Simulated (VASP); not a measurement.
The system is In2SbAs.

```xyz
4
Lattice="4.4824 0.0139 0.0000 0.0139 4.4824 0.0000 0.0000 0.0000 6.3331" Properties=species:S:1:pos:R:3 pbc="T T T"
As    0.0000    0.0000    0.0000
In    0.0069    2.2412    4.8567
In    2.2412    0.0069    1.4765
Sb    2.2482    2.2482    3.1666
```

The cell was built by a generator and needn't be a form met in nature.

The cell isn't the ideal one: shear_xy strain +0.6%.

Base run:

| Item | Value |
| --- | --- |
| Program | VASP 6.6.1 |
| Functional | r2SCAN |
| Potentials or basis | VASP PAW PBE potentials, release 64 (As, In_d, Sb) |
| Cutoff | 520 eV |
| k mesh | 6 × 6 × 4 |
| Occupations | fermi-dirac, width 0.02 eV |
| Spin | no spin polarisation |

Its results: band gap on the k mesh 0.03 eV, direct; pressure 0.0 GPa.

The run is repeated on the same cell with these changes: functional from r2SCAN to PBE; further incar settings from ALGO = Normal; EDIFF = 1e-07; NBANDS = 26 to ALGO = Fast; EDIFF = 1e-07; NBANDS = 26. What comes out?

Band gap on the k mesh 0.03 eV, direct; pressure 1.7 GPa.

Caveats: spin-orbit coupling is left out, which moves the levels of the heavy elements; the PAW data sets were made with another functional, which shifts forces and pressure a little (some runs).

A k mesh can miss the band edges.

Not every run made on this cell is shown here.

Wall times with 4 atoms in the input: PBE single point, 98 s; r2SCAN single point, 5.7 min. They ran on one MPI rank of Intel Xeon Platinum 8488C (Sapphire Rapids). Launch command: `mpirun -np 1 vasp_std > vasp.out`. The times give a sense of scale, and aren't a controlled comparison. The hosts were shared with other jobs.
